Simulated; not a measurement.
Computed with DFT PBE, scalar-relativistic, plane waves, PAW. All cells share a 420 eV cutoff and Γ-centred k meshes spaced at most about 0.3 Å⁻¹ (about 0.25 or finer for metals, 2π included). No spin polarisation.

Each guess is relaxed in cell and atoms at zero pressure, on a coarse mesh first where it starts far from rest and then on a converged one. The steps can't lower the symmetry of the start, but it can rise. Energies are static (0 K, no zero-point motion).

Two unrelaxed guesses for Si4Cl:

A.

```
Si Cl
1.0
    -2.82565    2.82565    2.82565
     2.82565   -2.82565    2.82565
     2.82565    2.82565   -2.82565
Si Cl
4 1
Cartesian
  1.4128 1.4128 -1.4128
  -1.4128 1.4128 1.4128
  1.4128 -1.4128 1.4128
  1.4128 1.4128 1.4128
  0.0000 0.0000 0.0000
```

B.

```
Si Cl
1.0
     5.79232    0.00000    0.00000
     0.00000    5.79232    0.00000
     0.00000    0.00000    5.79232
Si Cl
4 1
Direct
  0.25000 0.25000 0.25000
  0.75000 0.75000 0.25000
  0.75000 0.25000 0.75000
  0.25000 0.75000 0.75000
  0.00000 0.00000 0.00000
```

Question: Which guess leads to the lower structure, and by how much?

Answer: B ends lower, by 172 meV/atom. A: Im-3m at 18.0 Å³/atom → Im-3m at 19.8 Å³/atom; B: P-43m at 38.9 Å³/atom → P-43m at 19.9 Å³/atom. Counting Si atoms around Cl (those within 1.25 times the shortest such distance or 1.15 times the sum of covalent radii; the shortest distance is added where it is long for a bond), the end of A has Cl 8 from 2.5 Å and the end of B has Cl 4. End of A. Conventional cell: a = 5.827 Å. Si has 2 Cl at 2.52 Å and 6 Si at 2.91 Å; Cl has 8 Si at 2.52 Å. End of B. Conventional cell: a = 4.634 Å. Around Si lie 1 Cl at 2.43 Å and 3 Si at 2.59 Å; around Cl lie 4 Si at 2.43 Å.

Ends held by symmetry can be saddle points. Neither end is the lowest form computed: that has space group P-1 (No. 2) and lies 0.86 eV/atom below the better end. Even the lowest of the cells shown lies +0.93 eV/atom against the elements. Some structure types and database cells were kept out of the candidates from the start, so a known form may be missing.
